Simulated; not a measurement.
**BiSe in the CsCl-type structure**

Level of theory: DFT, PBE, scalar-relativistic, no spin polarisation; plane waves to 420 eV with PAW datasets, 10×10×10 k-mesh, Gaussian smearing of 0.05 eV; PAW files: the program's generated set soft_2.

```cif
data_structure
_symmetry_space_group_name_H-M 'P 1'
_symmetry_Int_Tables_number 1
_cell_length_a 3.7116
_cell_length_b 3.7116
_cell_length_c 3.7116
_cell_angle_alpha 90.000
_cell_angle_beta 90.000
_cell_angle_gamma 90.000
_cell_volume 51.13
loop_
_atom_site_label
_atom_site_type_symbol
_atom_site_fract_x
_atom_site_fract_y
_atom_site_fract_z
_atom_site_occupancy
Bi1 Bi 0.00000 0.00000 0.00000 1
Se1 Se 0.50000 0.50000 0.50000 1
```

This is a trial structure; measured cells of the compound in the Crystallography Open Database are in space group Fm-3m (rock salt).

The cell is relaxed to zero pressure at this level.

| Item | Value |
| --- | --- |
| Space group | Pm-3m (No. 221) |
| Volume | 25.57 Å³/atom |
| Band gap | zero (metallic) |
| Density of states at the Fermi level | 0.58 states/(eV·atom) |

(1) Fill in the Bader charges (PBE).

(2) Estimate the bulk modulus (Birch–Murnaghan) at this level of theory (PBE).

(3) Fill in the formation energy from the elements (0 K, uncorrected) (PBE).

Answers:

(1) Bi 0.71; Se -0.71 e.

(2) 62 GPa.

(3) -0.05 eV/atom.

The calculation's cell holds 31 valence electrons, an odd number. Without magnetic order each band takes two, so one stays part-filled and the crystal must be a metal.

These numbers lack spin–orbit coupling. Spin polarisation wasn't tried.

Run times: 8 of the runs behind this (PBE single point; inputs of 2 atoms) needed 1.3 to 9.3 s of wall time each (median 1.4 s), on 2 threads of Arm Neoverse V2. Launch command: `dft run input.yaml --threads 2 --pin off --max-ram 2662MiB --backend cpu --events-out ev --progress --plain --runs-dir out`. The hosts were shared with other jobs. The program was a development build.
